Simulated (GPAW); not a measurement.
# CuO (P4/nmm) in GPAW: single point with TB-mBJ

Aim: the single point of CuO with TB-mBJ.

All numbers are computed with GPAW 26.7.0; they aren't measurements. Logs are shortened: lines on timing, memory, paths and dates and some standing lists are left out, and cuts for length are marked. The log counts tension as positive stress, the text compression.

### 1 Starting point

It takes space group P4/nmm (No. 129, tetragonal). Conventional cell: a = 3.175 Å, b = 3.175 Å, c = 4.650 Å, α = 90.00°, β = 90.00°, γ = 90.00°. Cu (site symmetry -4m2) is surrounded by 4 O at 2.02 Å and 4 Cu at 2.25 Å. Around O (site symmetry 4mm) lie 4 Cu at 2.02 Å.

The cell was built by a generator and needn't be a form met in nature.

### 2 Single point, TB-mBJ

Input file run.py:

```python
from ase.dft.bandgap import bandgap
from ase.io import read, write
from gpaw import GPAW, PW

atoms = read('CuO.cif')

calc = GPAW(mode=PW(800),
            xc='TB09',
            kpts={'size': (6, 6, 4), 'gamma': True},
            occupations={'name': 'fermi-dirac', 'width': 0.05},
            nbands=33,
            convergence={'density': 1e-05, 'energy': 1e-05},
            eigensolver='cg',
            maxiter=150,
            txt='gpaw.txt')
atoms.calc = calc
energy = atoms.get_potential_energy()
calc.write('gs.gpw')
write('result.traj', atoms)
print('Fermi level:', round(calc.get_fermi_level(), 4), 'eV')
print(f'Gap: {bandgap(calc)[0]:.4f} eV, direct: {bandgap(calc, direct=True)[0]:.4f} eV')
```

Input file CuO.cif:

```cif
data_CuO
_cell_length_a 3.17549550
_cell_length_b 3.17549550
_cell_length_c 4.64953187
_cell_angle_alpha 90.00000000
_cell_angle_beta 90.00000000
_cell_angle_gamma 90.00000000
_space_group_name_H-M_alt 'P1'
_space_group_name_Hall 'P 1'
_space_group_IT_number 1
loop_
_space_group_symop_operation_xyz
'x,y,z'
loop_
_atom_site_label
_atom_site_type_symbol
_atom_site_symmetry_multiplicity
_atom_site_Wyckoff_symbol
_atom_site_fract_x
_atom_site_fract_y
_atom_site_fract_z
_atom_site_occupancy
Cu1 Cu 1 a 0.0000000000 0.0000000000 0.0000000000 1
Cu2 Cu 1 a 0.5000000000 0.5000000000 0.0000000000 1
O1 O 1 a 0.5000000000 0.0000000000 0.2670000000 1
O2 O 1 a 0.0000000000 0.5000000000 0.7330000000 1
```

Potentials or basis: GPAW PAW data sets for LDA (gpaw-data 1.2.1), pw.

Started as:

```sh
$ OMP_NUM_THREADS=1 python run.py
```

gpaw.txt:

```text
___ ___ ___ _ _ _
 |   |   |_  | | | |
 | | | | | . | | | |
 |__ |  _|___|_____|  26.7.0
 |___|_|

Input parameters:
  convergence: {density: 1e-05,
                energy: 1e-05}
  eigensolver: cg
  kpts: {gamma: True,
         size: (6, 6, 4)}
  maxiter: 150
  mode: {ecut: 800.0,
         name: pw}
  nbands: 33
  occupations: {name: fermi-dirac,
                width: 0.05}
  xc: TB09

System changes: positions, numbers, cell, pbc, initial_charges, initial_magmoms

Initialize ...

species:
  Cu:
    name:    Copper
    Z:       29.0
    valence: 11
    core:    18
    charge:  0.0  # [|e|]
    compensation charges:
      type: gauss
      rc: 0.33  # [Å]
      lmax: 2
    cutoffs:
      filter: 2.06  # [Å]
      core: 2.43  # [Å]
    projectors
    | kind |    occ | energy [eV] | rcut [Å] |
    |------|--------|-------------|----------|
    |   4s |  1.000 |      -4.857 |    1.164 |
    |   4p |  0.000 |      -0.783 |    1.164 |
    |   3d | 10.000 |      -5.324 |    1.058 |
    |    s |        |      22.354 |    1.164 |
    |    p |        |      26.429 |    1.164 |
    |    d |        |      21.887 |    1.058 |

    Using partial waves for Cu as LCAO basis

  O:
    name:    Oxygen
    Z:       8.0
    valence: 6
    core:    2
    charge:  0.0  # [|e|]
    compensation charges:
      type: gauss
      rc: 0.21  # [Å]
      lmax: 2
    cutoffs:
      filter: 1.17  # [Å]
      core: 0.83  # [Å]
    projectors
    | kind |    occ | energy [eV] | rcut [Å] |
    |------|--------|-------------|----------|
    |   2s |  2.000 |     -23.752 |    0.688 |
    |   2p |  4.000 |      -9.195 |    0.598 |
    |    s |        |       3.459 |    0.688 |
    |    p |        |      18.016 |    0.598 |
    |    d |        |       0.000 |    0.619 |

    Using partial waves for O as LCAO basis

Reference energy: -93958.010232  # eV

Spin-paired calculation

Convergence criteria:
 Maximum [total energy] change in last 3 cyles: 1e-05 eV / valence electron
 Maximum integral of absolute [dens]ity change: 1e-05 electrons / valence electron
 Maximum integral of absolute [eigenst]ate change: 4e-08 eV^2 / valence electron
 Maximum number of scf [iter]ations: 150
 (Square brackets indicate name in SCF output, whereas a 'c' in
 the SCF output indicates the quantity has converged.)

Symmetries present (total): 8

  ( 1  0  0)  ( 1  0  0)  ( 0  1  0)  ( 0  1  0)  ( 0 -1  0)  ( 0 -1  0)
  ( 0  1  0)  ( 0 -1  0)  ( 1  0  0)  (-1  0  0)  ( 1  0  0)  (-1  0  0)
  ( 0  0  1)  ( 0  0  1)  ( 0  0 -1)  ( 0  0 -1)  ( 0  0 -1)  ( 0  0 -1)

  (-1  0  0)  (-1  0  0)
  ( 0  1  0)  ( 0 -1  0)
  ( 0  0  1)  ( 0  0  1)

144 k-points: 6 x 6 x 4 Monkhorst-Pack grid + [1/12,1/12,1/8]
30 k-points in the irreducible part of the Brillouin zone
       k-points in crystal coordinates                weights
   0:     0.00000000    0.00000000    0.00000000          1/144
   1:     0.00000000    0.00000000    0.25000000          2/144
   2:     0.00000000    0.00000000    0.50000000          1/144
   3:     0.16666667    0.00000000    0.00000000          4/144
   4:     0.16666667    0.00000000    0.25000000          8/144
   5:     0.16666667    0.00000000    0.50000000          4/144
   6:     0.16666667    0.16666667    0.00000000          4/144
   7:     0.16666667    0.16666667    0.25000000          8/144
   8:     0.16666667    0.16666667    0.50000000          4/144
   9:     0.33333333    0.00000000    0.00000000          4/144
          ...
  29:     0.50000000    0.50000000    0.50000000          1/144

Wave functions: Plane wave expansion
  Cutoff energy: 800.000 eV
  Number of coefficients (min, max): 2392, 2442
  Pulay-stress correction: 0.000000 eV/Ang^3 (de/decut=0.000000)
  Using FFTW library
  ScaLapack parameters: grid=1x1, blocksize=None
  Wavefunction extrapolation:
    Improved wavefunction reuse through dual PAW basis

Occupation numbers: Fermi-Dirac:
  width: 0.0500  # eV

Eigensolver
   CG(niter=4, rtol=3.0e-01)

Densities:
  Coarse grid: 21*21*32 grid
  Fine grid: 42*42*64 grid
  Total Charge: 0.000000

Density mixing:
  Method: separate
  Backend: msr1
  Linear mixing parameter: 0.05
  old densities: 10
  Width of damping distribution: 1.1
  Damping of long wavelength oscillations: 20

Hamiltonian:
  XC and Coulomb potentials evaluated on a 42*42*64 grid
  Using the TB09 Exchange-Correlation functional
  External potential:
    NoExternalPotential

XC parameters: TB09 with 2 nearest neighbor stencil

Number of atoms: 4
Number of atomic orbitals: 26
Number of bands in calculation: 33
Number of valence electrons: 34
Bands to converge: occupied

... initialized

Initializing position-dependent things.

Density initialized from atomic densities
Creating initial wave functions:
  26 bands from LCAO basis set
  7 bands from random numbers

   .-------.
  /|       |
 * |       |
 |O|       |
 | |       |
 | |       |
 | .-O-----.
 |/   Cu  /
 Cu------*

Atomic positions and initial magnetic moments

Positions:
   0 Cu     0.000000    0.000000    0.000000    ( 0.0000,  0.0000,  0.0000)
   1 Cu     1.587748    1.587748    0.000000    ( 0.0000,  0.0000,  0.0000)
   2 O      1.587748    0.000000    1.241425    ( 0.0000,  0.0000,  0.0000)
   3 O      0.000000    1.587748    3.408107    ( 0.0000,  0.0000,  0.0000)

Unit cell:
           periodic     x           y           z      points  spacing
  1. axis:    yes    3.175495    0.000000    0.000000    21     0.1512
  2. axis:    yes    0.000000    3.175495    0.000000    21     0.1512
  3. axis:    yes    0.000000    0.000000    4.649532    32     0.1453

  Lengths:   3.175495   3.175495   4.649532
  Angles:   90.000000  90.000000  90.000000

Effective grid spacing dv^(1/3) = 0.1492

iter:   1  3913.316707
iter:   2  3942.673138   +2.13  -0.79
iter:   3  3942.358697   +1.15  -1.31
iter:   4  3943.156310   +0.24  -1.17
iter:   5  3944.183455   -0.47  -1.27
iter:   6  3947.865795   -0.08  -1.16
iter:   7  3944.408627   +0.35  -1.13
iter:   8  3951.819446   -0.22  -1.33
iter:   9  3960.702829   -0.06  -1.22
iter:  10  3967.376797   -0.47  -1.85
[... 59 further cycles ...]
iter:  70  3968.048393   -7.67c -5.27c
iter:  71  3968.049854   -7.33  -5.29c
iter:  72  3968.048984   -7.61c -5.21c
iter:  73  3968.049409   -7.60c -5.48c
iter:  74  3968.048638   -7.93c -5.40c
iter:  75  3968.049364   -7.88c -5.46c
iter:  76  3968.049082   -7.93c -5.38c
iter:  77  3968.049812   -8.05c -5.58c
iter:  78  3968.049925   -8.13c -5.50c
iter:  79  3968.049977c  -8.52c -5.34c

Converged after 79 iterations.

Dipole moment: (-0.000000, -0.000000, -0.000000) |e|*Ang

Energy contributions relative to reference atoms: (reference = -93958.010232)

Kinetic:        +98.734598
Potential:      -84.710442
External:        +0.000000
XC:            +3954.802781
Entropy (-ST):   -0.053759
Local:           -0.750080
SIC:             +0.000000
--------------------------
Free energy:   +3968.023098
Extrapolated:  +3968.049977

Showing only first 2 kpts
 Kpt  Band  Eigenvalues  Occupancy
  0    15      5.14694    1.99922
  0    16      5.99854    0.00021
  0    17      5.99854    0.00021
  0    18      8.11914    0.00000

  1    15      4.96146    1.99998
  1    16      5.92930    0.00082
  1    17      5.92930    0.00082
  1    18      8.74324    0.00000

Fermi level: 5.53953

No gap
No difference between direct/indirect transitions
Writing to gs.gpw (mode='')
```

It took 5.5 min on 1 thread of Arm Neoverse V2, shared host; peak memory 0.3 GiB.

Results:

```
Band gap on the k mesh : none (metal or under the smearing width)
```

Levels at points of the mesh, in eV from the Fermi level:
```
           k point  band 14  band 15  band 16  band 17  band 18  band 19  band 20  band 21
(0.00, 0.00, 0.00)    -0.85    -0.59    -0.39     0.46     0.46     2.58     7.85    12.74
(0.00, 0.00, 0.50)    -0.77    -0.71    -0.59     0.31     0.31     3.89     7.10    12.73
(0.50, 0.00, 0.00)    -2.35    -0.24    -0.24     0.03     0.03     6.59     6.59    12.26
(0.50, 0.00, 0.50)    -2.39     0.02     0.02     0.06     0.06     6.53     6.53    11.46
(0.50, 0.50, 0.00)    -1.53    -1.44    -1.44    -0.56    -0.56     6.89     6.89    10.81
(0.50, 0.50, 0.50)    -1.72    -1.44    -1.44    -0.47    -0.47     7.72     7.72    10.81
```

Caveat: a model potential gives levels but no total energy; the run has no spin polarisation; semilocal functionals often make such compounds metallic where correlation or magnetic order opens a gap, which also shifts bond lengths.
